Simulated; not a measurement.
**SrGeO3 (cubic perovskite sites, Pm-3m): zone-centre phonons and dielectric response**

Perturbation theory with PBEsol in a PAW code on the PBEsol cell, ground state and force constants on a 6×6×6 mesh. Calculated for a static, non-magnetic cell.

It is cubic, Pm-3m (No. 221); a = 3.803 Å in the conventional setting, 11.00 Å³ an atom. Around Sr lie 12 O at 2.69 Å; around Ge lie 6 O at 1.90 Å; around O lie 2 Ge at 1.90 Å and 4 Sr at 2.69 Å.

```
Sr Ge O
1.0
     3.80335    0.00000    0.00000
     0.00000    3.80335    0.00000
     0.00000    0.00000    3.80335
Sr Ge O
1 1 3
Direct
  0.00000 0.00000 0.00000
  0.50000 0.50000 0.50000
  0.50000 0.00000 0.50000
  0.50000 0.50000 0.00000
  0.00000 0.50000 0.50000
```

Optical modes without the longitudinal term:

| ω (cm⁻¹) | degeneracy | IR intensity, summed over the level ((D/Å)²/amu) |
| --- | --- | --- |
| 169 | 3 | 10.48 |
| 252 | 3 | 59.43 |
| 260 | 3 | 0.00 |
| 600 | 3 | 41.36 |

All optical modes at Γ are real, from 169 to 600 cm⁻¹ without the longitudinal term; this says nothing of other wave vectors. With the long-range field the highest mode reaches 730 cm⁻¹. By the program's warning the force constants, and with them frequencies and ε⁰, aren't converged on this mesh. Of the real levels 3 are infrared active, the strongest at 252 cm⁻¹.

ε∞: 4.99 in all directions. With the ions relaxed, ε⁰ is 23.3 in all directions. Born charges, averaged over directions: Sr +2.59, Ge +4.56, O -2.38 e. The program notes that the ground state's band table doesn't vouch for all the bands that the response reads.

For comparison, on the r2SCAN cell the mean ε∞ is 4.28 with r2SCAN (ground state on 6×6×6; least gap 0.95 eV).

Spin-orbit coupling is left out.

Time and hardware: 7 timed runs behind this took 2.4 to 40 s of wall time each (median 7.9 s), on 2 threads of AMD EPYC 7R13 (Zen 3), plus one NVIDIA H100 GPU for 2 of the runs. For example: PBE band structure (5 atoms), 2.4 s on 2 threads; PBEsol relaxation (5 atoms), 6.7 s on 2 threads; PBE relaxation (5 atoms), 7.9 s on 2 threads; PBEsol phonon run, 40 s on one NVIDIA H100 GPU, with 2 threads. The times give a sense of scale, and aren't a controlled comparison. The hosts were shared, so the times are rough. The program was a development build.
